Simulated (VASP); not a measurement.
# LiF in VASP: relaxation of the atoms with PBE

Aim: the relaxation of the atoms of LiF with PBE.

All numbers are computed with VASP 6.6.1; they aren't measurements. Logs are shortened: lines on timing, memory, paths and dates and some standing lists are left out, and cuts for length are marked.

**1. The structure**

The cell holds a slab with vacuum, 4 atoms: a = 2.867 Å, b = 2.867 Å, c = 16.027 Å, α = 90.00°, β = 90.00°, γ = 90.00°.

The cell was built by a generator and needn't be a form met in nature.

**2. Relaxation of the atoms, PBE**

INCAR reads:

```
  PREC = Accurate
  ENCUT = 520
  EDIFF = 1E-6
  ISMEAR = 0
  SIGMA = 0.03
  LREAL = False
  LASPH = True
  NELM = 120
  ALGO = Normal
  ISIF = 2
  LWAVE = False
  LCHARG = False
  LDIPOL = True
  IDIPOL = 3
  DIPOL = 0.5 0.5 0.500
  GGA = PE
  IBRION = 2
  NSW = 90
  EDIFFG = -0.01
  KPAR = 2
```

KPOINTS reads:

```
regular mesh
0
Gamma
  9 9 1
```

POSCAR reads:

```
LiF
1.0
    2.8666675000      0.0000000000      0.0000000000
    0.0000000000      2.8666675000      0.0000000000
    0.0000000000      0.0000000000     16.0270400000
Li F
2 2
Direct
    0.0000000000      0.0000000000      0.4367618700
    0.5000000000      0.5000000000      0.5632381300
    0.5000000000      0.5000000000      0.4367618700
    0.0000000000      0.0000000000      0.5632381300
```

Potentials or basis: VASP PAW PBE potentials, release 64 (Li_sv, F).

Started as:

```console
> cat potpaw_PBE.64/Li_sv/POTCAR potpaw_PBE.64/F/POTCAR > POTCAR
> mpirun -np 2 vasp_std > vasp.out
```

OUTCAR:

```text
PREC = Accurate
   ENCUT = 520
   EDIFF = 1E-6
   ISMEAR = 0
   LREAL = False
   LASPH = True
   NELM = 120
   ISIF = 2
   GGA = PE
   IBRION = 2
   NSW = 90
   EDIFFG = -0.01

 ion  position               nearest neighbor table
   1  0.000  0.000  0.437-   3 2.03   3 2.03   3 2.03   3 2.03   4 2.03
   2  0.500  0.500  0.563-   4 2.03   4 2.03   4 2.03   4 2.03   3 2.03
   3  0.500  0.500  0.437-   1 2.03   1 2.03   1 2.03   1 2.03   2 2.03
   4  0.000  0.000  0.563-   2 2.03   2 2.03   2 2.03   2 2.03   1 2.03

  LATTYP: Found a simple tetragonal cell.
 ALAT       =     2.8666675000
 C/A-ratio  =     5.5908262817

  Lattice vectors:

 A1 = (   2.8666675000,   0.0000000000,   0.0000000000)
 A2 = (   0.0000000000,   2.8666675000,   0.0000000000)
 A3 = (   0.0000000000,   0.0000000000,  16.0270400000)

Analysis of symmetry for initial positions (statically):
=====================================================================
 Subroutine PRICEL returns:
 Original cell was already a primitive cell.

 Routine SETGRP: Setting up the symmetry group for a
 simple tetragonal supercell.

 Subroutine GETGRP returns: Found 16 space group operations
 (whereof  8 operations were pure point group operations)
 out of a pool of 16 trial point group operations.

The static configuration has the point symmetry C_4v.
 The point group associated with its full space group is D_4h.

Analysis of symmetry for dynamics (positions and initial velocities):
=====================================================================
 Subroutine PRICEL returns:
 Original cell was already a primitive cell.

 Routine SETGRP: Setting up the symmetry group for a
 simple tetragonal supercell.

 Subroutine GETGRP returns: Found 16 space group operations
 (whereof  8 operations were pure point group operations)
 out of a pool of 16 trial point group operations.

The dynamic configuration has the point symmetry C_4v.
 The point group associated with its full space group is D_4h.

 Subroutine INISYM returns: Found 16 space group operations
 (whereof  8 operations are pure point group operations),
 and found     1 'primitive' translations

----------------------------------------------------------------------------------------

                                     Primitive cell

  volume of cell :     131.7067

  direct lattice vectors                    reciprocal lattice vectors
     2.866667500  0.000000000  0.000000000     0.348837108  0.000000000  0.000000000
     0.000000000  2.866667500  0.000000000     0.000000000  0.348837108  0.000000000
[... 119 lines left out ...]
--------------------------------------- Ionic step        1  -------------------------------------------

 number of electron      19.9999975 magnetization

 Free energy of the ion-electron system (eV)
  ---------------------------------------------------
  ext. energy  EPLUGINS =         0.00000000
  ---------------------------------------------------
  free energy    TOTEN  =       -18.96290081 eV

  energy without entropy =      -18.96290081  energy(sigma->0) =      -18.96290081

------------------------ aborting loop because EDIFF is reached ----------------------------------------

  FORCE on cell =-STRESS in cart. coord.  units (eV):
  Direction    XX          YY          ZZ          XY          YZ          ZX
  --------------------------------------------------------------------------------------
  -------------------------------------------------------------------------------------
  Total       -1.4332327     -1.4332327     -0.1169183      0.0000000      0.0000000     -0.0000000
  in kB      -17.4348942    -17.4348942     -1.4222801      0.0000000      0.0000000     -0.0000000
  external PRESSURE =     -12.0973562 kB  Pullay stress =       0.0000000 kB
[... 209 lines left out ...]
  FREE ENERGIE OF THE ION-ELECTRON SYSTEM (eV)
  ---------------------------------------------------
  free  energy   TOTEN  =       -18.9879037746 eV

  energy  without entropy=      -18.9879037746  energy(sigma->0) =      -18.98790377

 dipolmoment           0.000000      0.000000      0.000000 electrons x Angstroem

--------------------------------------- Ionic step        7  -------------------------------------------

 number of electron      20.0000002 magnetization

 dipolmoment           0.000000      0.000000     -0.000000 electrons x Angstroem

 Free energy of the ion-electron system (eV)
  ---------------------------------------------------
  ext. energy  EPLUGINS =         0.00000000
  ---------------------------------------------------
  free energy    TOTEN  =       -18.98796053 eV

  energy without entropy =      -18.98796053  energy(sigma->0) =      -18.98796053

 E-fermi :  -5.7033     XC(G=0):  -3.1854

 val. band max:       -6.0072783409   @ k =   0.3333   0.0000   0.0000
 cond. band min:       0.7738064967   @ k =   0.0000   0.0000   0.0000
 fundamental gap:      6.7810848377
 Fermi energy:        -5.7033434005

 k-point     1 :       0.0000    0.0000    0.0000
  band No.  band energies     occupation
      1     -47.2538      2.00000
      2     -47.2115      2.00000
      3     -25.5425      2.00000
      4     -25.2336      2.00000
      5      -7.8710      2.00000
      6      -6.5641      2.00000
      7      -6.5641      2.00000
      8      -6.4037      2.00000
      9      -6.0932      2.00000
     10      -6.0932      2.00000
     11       0.7738      0.00000
     12       1.0241      0.00000
     13       2.1692      0.00000
     14       3.4300      0.00000
[... 226 lines left out ...]
      3     -25.0584      2.00000
      4     -25.0479      2.00000
      5      -8.2788      2.00000
      6      -8.2549      2.00000
      7      -7.3312      2.00000
      8      -7.3229      2.00000
      9      -6.4805      2.00000
     10      -6.4230      2.00000
     11       7.2853      0.00000
     12       7.3513      0.00000
     13       8.1027      0.00000
     14       8.4345      0.00000

------------------------ aborting loop because EDIFF is reached ----------------------------------------

 vacuum level on the upper side and lower side of the slab       (xc-potential included)        -0.012        -0.012

  FORCE on cell =-STRESS in cart. coord.  units (eV):
  Direction    XX          YY          ZZ          XY          YZ          ZX
  --------------------------------------------------------------------------------------
  -------------------------------------------------------------------------------------
  Total       -1.3858247     -1.3858247     -0.0940659      0.0000000      0.0000000      0.0000000
  in kB      -16.8581889    -16.8581889     -1.1442867      0.0000000      0.0000000      0.0000000
  external PRESSURE =     -11.6202215 kB  Pullay stress =       0.0000000 kB
[... 19 lines left out ...]
  FREE ENERGIE OF THE ION-ELECTRON SYSTEM (eV)
  ---------------------------------------------------
  free  energy   TOTEN  =       -18.9879605271 eV

  energy  without entropy=      -18.9879605271  energy(sigma->0) =      -18.98796053

 reached required accuracy - stopping structural energy minimisation

 vacuum level on the upper side and lower side of the slab         1.659         1.659
```

It took 76 s on 2 MPI ranks of Intel Xeon Platinum 8259CL at 2.50GHz (Skylake/Cascade Lake), shared host; peak memory 0.24 GiB.

Results:

```yaml
Free_energy: -18.9880 eV
Energy_gained_by_relaxing: 6.3 meV/atom
Ionic_steps: 7
Largest_force_after_relaxing: 0.003 eV/Å
Band_gap_on_the_k_mesh: 6.78 eV, indirect (least direct gap 6.87 eV)
```

Forces in eV/Å, atoms in the order of the input:
```
Li   0.000  0.000  0.000
Li   0.000  0.000  0.000
F    0.000  0.000 -0.003
F    0.000  0.000  0.003
```

The path:
| step | energy change (eV) | largest force (eV/Å) | pressure (GPa) |
| --- | --- | --- | --- |
| 1 | 0.0000 | 0.3090 | -1.21 |
| 2 | -0.0147 | 0.2081 | -1.24 |
| 3 | -0.0240 | 0.0416 | -1.28 |
| 4 | -0.0240 | 0.0422 | -1.28 |
| 5 | -0.0244 | 0.0347 | -1.26 |
| 6 | -0.0250 | 0.0117 | -1.19 |
| 7 | -0.0251 | 0.0033 | -1.16 |

Final structure:
```yaml
crystal:
  lattice:
    - [2.86667, 0.00000, 0.00000]
    - [0.00000, 2.86667, 0.00000]
    - [0.00000, 0.00000, 16.02704]
  atoms:
    - { symbol: Li, position: [0.00000, 0.00000, 0.44013] }
    - { symbol: Li, position: [0.50000, 0.50000, 0.55987] }
    - { symbol: F, position: [0.50000, 0.50000, 0.43512] }
    - { symbol: F, position: [0.00000, 0.00000, 0.56488] }
```

Levels at points of the mesh, in eV from the valence-band top:
```
           k point  band 8  band 9  band 10  band 11  band 12  band 13
(0.00, 0.00, 0.00)   -0.40   -0.09    -0.09     6.78     7.03     8.18
```

Caveat: the cutoff is under 1.25 times the usual one of these potentials, so pressure, stress and relaxed cells hold a basis-set (Pulay) error.
